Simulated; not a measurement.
## Coordination and O-17 quadrupole coupling in WO2

Cell: a refined structure from the COD, ions relaxed with PBE at fixed cell.

Space group P2_1/c (No. 14); a = 5.5635, b = 4.8986, c = 5.6644 Å, β = 120.44°.

```
site  Wyckoff  site symmetry       x       y       z
   W       4e              1  0.7696  0.0066  0.7840
  O5       4e              1  0.8865  0.7800  0.1216
  O9       4e              1  0.6094  0.3017  0.9069
```

One atom of each set is listed.

Method: Kohn–Sham DFT, PBEsol, plane waves and PAW, scalar-relativistic, collinear spin, 420 eV cutoff, Γ-centred 8×8×8 k-points, Fermi–Dirac smearing 0.05 eV. Start moments as typed (μB): 2 on each W, none on the rest.

Q(O-17) = -25.58 mb.

(1) Order the O environments from the weakest to the strongest quadrupole coupling.
A. O9: 3 W at 2.00–2.08 Å; also 1 W at 3.34 Å
B. O5: 3 W at 1.96–2.01 Å; also 1 W at 3.20 Å

Answers

(1) A (1.69 MHz, η = 0.70), B (1.98 MHz, η = 0.56).

At O9 V_zz stands upright on the plane through its three neighbours (within 1°).

With no gap above 0.1 eV, as in a metal, the gradients converge slowly in k; expect changes of a tenth or more on a denser mesh. Without spin–orbit coupling the gradients at and beside W can be off by some per cent, at some sites by more. The start moments die out, and the run ends without spin.

The run behind this (12 atoms in its input) took 89 s on 4 threads of Intel Xeon Platinum 8259CL (Skylake/Cascade Lake), with a peak memory of 2.1 GiB. Command: `dft run input.yaml --threads 4 --pin off --max-ram 8192MiB --backend cpu --events-out ev --progress --plain --runs-dir out`. The host was shared, and the program was a development build.
